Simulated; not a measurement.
Input of a run:

File input.yaml:

```yaml
crystal:
  lattice:
    - [0.0, 2.57696028, 2.57696028]
    - [2.57696028, 0.0, 2.57696028]
    - [2.57696028, 2.57696028, 0.0]
  atoms:
    - { symbol: Ga, position: [0.25, 0.25, 0.25] }
    - { symbol: F, position: [0.0, 0.0, 0.0] }
hamiltonian:
  xc: revpbe
  pseudopotentials: { kind: paw }
  dispersion: d3bj
kpoints:
  mp_grid: { grid: [9, 9, 9] }
scf:
  occupations: { method: fermi_dirac, width: 0.05 }
output:
  forces: true
  stress: true
  eigenvalues: true
relax:
  f_tol: 0.01
  max_steps: 40
  cell: { stress_tol: 0.05 }
```

Potentials or basis: built-in PAW.

Run with:

```sh
$ dft run input.yaml --threads 2 --pin off --max-ram 5632MiB --backend cpu --events-out ev --progress --plain --runs-dir out
```

**Question.** Estimate the space group after relaxing (to 0.05 Å).

**Answer.** F-43m (No. 216).

**Question.** Estimate the band gap on the k mesh.

**Answer.** 2.75 eV, indirect (least direct gap 2.78 eV).

Final structure:
```
Ga F
1.0
     0.00000    2.91228    2.91228
     2.91228    0.00000    2.91228
     2.91228    2.91228    0.00000
Ga F
1 1
Cartesian
  1.4561 1.4561 1.4561
  0.0000 0.0000 0.0000
```

Caveat: odd divisions of the mesh miss points on the zone boundary, where band edges often lie, so the gap on the mesh can be too wide; the plane-wave basis is chosen anew once the cell has moved, so the energies of steps on either side of that aren't comparable. A k mesh can miss the band edges.

A run of the revPBE+D3(BJ) cell relaxation behind this (2 atoms in its input) took 16 s on 2 threads of Arm Neoverse V2, with a peak memory of 0.32 GiB. The host was shared with other jobs. The program was a development build.
